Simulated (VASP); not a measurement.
From VASP inputs to the unnamed code: AlAs (strained zincblende)

INCAR

```
GGA = PE
IBRION = -1
ISMEAR = -1
SIGMA = 0.02
NBANDS = 11
PREC = Accurate
ENCUT = 520
NELM = 120
NSW = 0
EDIFF = 1E-7
LREAL = .FALSE.
LASPH = .TRUE.
ISIF = 2
LCHARG = .FALSE.
LWAVE = .FALSE.
```

KPOINTS

```
KPOINTS created by Atomic Simulation Environment
0
Gamma
8 8 8
0 0 0
```

KPOINTS_OPT

```
special points
6
Reciprocal
0.0000000000 0.0000000000 0.0000000000 1
-0.5000000000 -0.5000000000 0.0000000000 1
-0.3750000000 -0.3750000000 0.2500000000 1
-0.3750000000 0.0000000000 0.3750000000 1
0.0000000000 0.0000000000 0.5000000000 1
-0.5000000000 -0.2500000000 0.2500000000 1
```

POSCAR

```
Al As
 1.0000000000000000
     0.0000000000000000    2.9808708696999999    2.9808708696999999
     2.9808708696999999    0.0000000000000000    2.9808708696999999
     2.9808708696999999    2.9808708696999999    0.0000000000000000
 Al  As
   1   1
Cartesian
  0.0000000000000000  0.0000000000000000  0.0000000000000000
  1.4904354348500000  1.4904354348500000  1.4904354348500000
```

VASP ran with the recommended PBE PAW datasets (8 valence electrons in the cell).

**Question.** Write an unnamed-code input for this cell and level of theory.

**Answer.** 

```yaml
crystal:
  lattice:
    - [0.0, 2.9808708697, 2.9808708697]
    - [2.9808708697, 0.0, 2.9808708697]
    - [2.9808708697, 2.9808708697, 0.0]
  atoms:
    - { symbol: Al, position: [0.0, 0.0, 0.0] }
    - { symbol: As, position: [0.25, 0.25, 0.25] }
kpoints:
  mp_grid: { grid: [8, 8, 8] }
  band_path:
    path:
      - [0.0, 0.0, 0.0]
      - [-0.5, -0.5, 0.0]
      - [-0.375, -0.375, 0.25]
      - [-0.375, 0.0, 0.375]
      - [0.0, 0.0, 0.5]
      - [-0.5, -0.25, 0.25]
    npoints: 1
hamiltonian:
  xc: pbe
scf:
  occupations: { method: fermi_dirac, width: 0.02 }
  n_extra_bands: 4
output:
  forces: true
  stress: true
  eigenvalues: true
```

Other inputs would serve too.

```
                               VASP   unnamed
gap between bands v and c   0.89 eV   0.89 eV
         least direct gap   0.89 eV   0.89 eV
                 pressure  -6.1 GPa  -6.2 GPa
```

Datasets and cutoffs are each program's own. VASP's cell holds 8 valence electrons and the unnamed code's 18. The unnamed code's stress includes a Pulay correction; VASP's doesn't.

The PBE single point behind this (2 atoms in its input) took 13 s (wall time) on one MPI rank of Intel Xeon Platinum 8488C. Launch command: `mpirun -np 1 vasp_std`. The host was shared with other jobs.
